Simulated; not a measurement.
CdO: one input, then a changed one

The structure comes from a relaxation in the same program, started in the CsCl type, and has space group Pm-3m. Whether it is a known phase or the ground state wasn't checked.

First run: DFT, PBEsol, all-electron LAPW, scalar-relativistic.

Command: `dft run input.yaml --threads 1 --pin off --max-ram 2048MiB --backend cpu --events-out ev --progress --plain --runs-dir out` The run took 20 s on 1 thread of Arm Neoverse V1 (shared host), peak memory 0.42 GiB.

```yaml
crystal:
  lattice:
    - [2.9325338615, 0.0, 0.0]
    - [0.0, 2.9325338615, 0.0]
    - [0.0, 0.0, 2.9325338615]
  atoms:
    - { symbol: Cd, position: [0.0, 0.0, 0.0] }
    - { symbol: O, position: [0.5, 0.5, 0.5] }
kpoints:
  mp_grid: { grid: [13, 13, 13] }
  band_path:
    path:
      - [0.0, 0.0, 0.0]
      - [0.0, 0.5, 0.0]
      - [0.5, 0.5, 0.0]
      - [0.0, 0.0, 0.0]
      - [0.5, 0.5, 0.5]
      - [0.0, 0.5, 0.0]
      - [0.5, 0.5, 0.5]
      - [0.5, 0.5, 0.0]
    npoints: 5
scf:
  occupations: { method: fermi_dirac, width: 0.03 }
hamiltonian:
  xc: pbesol
  pseudopotentials: { kind: all_electron, lapw: { basis_error: 0.00025 } }
output:
  forces: true
  stress: true
  eigenvalues: true
```

Result: converged; pressure -7.01 GPa; no gap on the k mesh; 7 SCF iterations.

The input is then changed:

```diff
@@ -8,5 +8,5 @@
     - { symbol: O, position: [0.5, 0.5, 0.5] }
 kpoints:
-  mp_grid: { grid: [13, 13, 13] }
+  mp_grid: { grid: [6, 6, 6] }
   band_path:
     path:
@@ -22,7 +22,9 @@
 scf:
   occupations: { method: fermi_dirac, width: 0.03 }
+  convergence: { dr2_threshold: 1.0e-08 }
 hamiltonian:
   xc: pbesol
   pseudopotentials: { kind: all_electron, lapw: { basis_error: 0.00025 } }
+  dispersion: d4
 output:
   forces: true
```

What does the second run give?

It converged; pressure -9.16 GPa; no gap on the k mesh; 8 SCF iterations.

The results part of its log:

```
SCF 1 converged in 8 iterations: F = -154206.019972 eV  dr2 = 2.87e-10
NSCF: frozen V_eff on 36 k-points
SCF converged after 8 iterations
Free energy (F): -154206.019972 eV
Harris-Foulkes:  -154206.019972 eV  (|F-HF|=1.16e-10)
Internal energy: -154206.019077 eV  (E = F + TS)
E sigma→0 (E₀):  -154206.019525 eV
Entropy (-TS):   -0.000895 eV (-0.447 meV/atom)
Fermi energy:    14.246832 eV
--- Per-component energies (eV) ---
  E_band       = -4066.792661
  E_kinetic    = 161421.968619
  E_xc         = -4363.430359
  E_electrostatic = -311264.188706  (all electrons and nuclei)
  E_disp       = -0.368631  (pairwise vdW)
  E_smearing   = -0.000895  (= −TS)
  E_closure    = 0.000000  (closes the sum)
  E_atoms      = -154197.890198  (free atoms, spherical and without spin; not in F)
  Σ components = -154206.019972   (vs F -154206.019972, Δ=0.00e0)
  Basis errors (estimates in eV, not in F): energy 6.9e-5 per atom: plane waves 6.1e-5 (3.2e-5 summed), levels above the bands 3.6e-208, relativity 2.2e-9, radial functions 7.8e-6, core shells 2.8e-7; eigenvalues (radial functions only) 1.7e-6; not estimated: angular momenta, meshes, grids; target (lapw.basis_error) 2.5e-4; muffin-tin radii O 1.141 Å, Cd 1.398 Å
--- Forces (eV/Å), atoms counted from 1 ---
  atom   1  Cd    -0.00000000     0.00000000     0.00000000
  atom   2  O      0.00000000     0.00000000     0.00000000
  max |Σ_I F_I| component: 8.66e-31 eV/Å
--- Stress (GPa, compression-positive) ---
       -9.159779      -0.000000       0.000000
       -0.000000      -9.159779      -0.000000
        0.000000      -0.000000      -9.159779
  P = ⅓ Tr σ = -9.1598 GPa (-91.598 kbar)
--- Band table (eV; the first three rows and the last of 20) ---
  k-point 0: bands = ["-374.3528", "-374.3528", "-374.3425", "-374.3425", "-374.3425", "-86.8742", "-47.9655", "-47.9655", "-47.9655", "-2.9158", "6.0314", "6.0314", "7.5923", "7.5923", "7.5923", "12.5318", "13.1365", "13.1365", "13.1365", "28.1322", "28.1322", "29.7853"]
  k-point 1: bands = ["-374.3528", "-374.3528", "-374.3425", "-374.3425", "-374.3425", "-86.8736", "-47.9767", "-47.9647", "-47.9647", "-2.7388", "6.0676", "6.1958", "7.4054", "7.4054", "7.6045", "10.9513", "13.4101", "13.4101", "14.7928", "25.5751", "28.1535", "29.5618"]
  k-point 2: bands = ["-374.3528", "-374.3528", "-374.3425", "-374.3425", "-374.3425", "-86.8722", "-47.9991", "-47.9630", "-47.9630", "-2.3499", "6.1411", "6.2775", "7.0695", "7.0695", "7.6288", "9.9430", "13.9359", "13.9359", "16.6189", "22.1034", "28.2036", "28.9160"]
  k-point 19: bands = ["-374.3528", "-374.3528", "-374.3425", "-374.3425", "-374.3425", "-86.8662", "-48.0026", "-48.0026", "-48.0026", "-1.2458", "5.8998", "5.8998", "5.8998", "8.0050", "8.0050", "13.3102", "13.3102", "13.3102", "19.6834", "19.6834", "19.6834", "23.2962"]
```
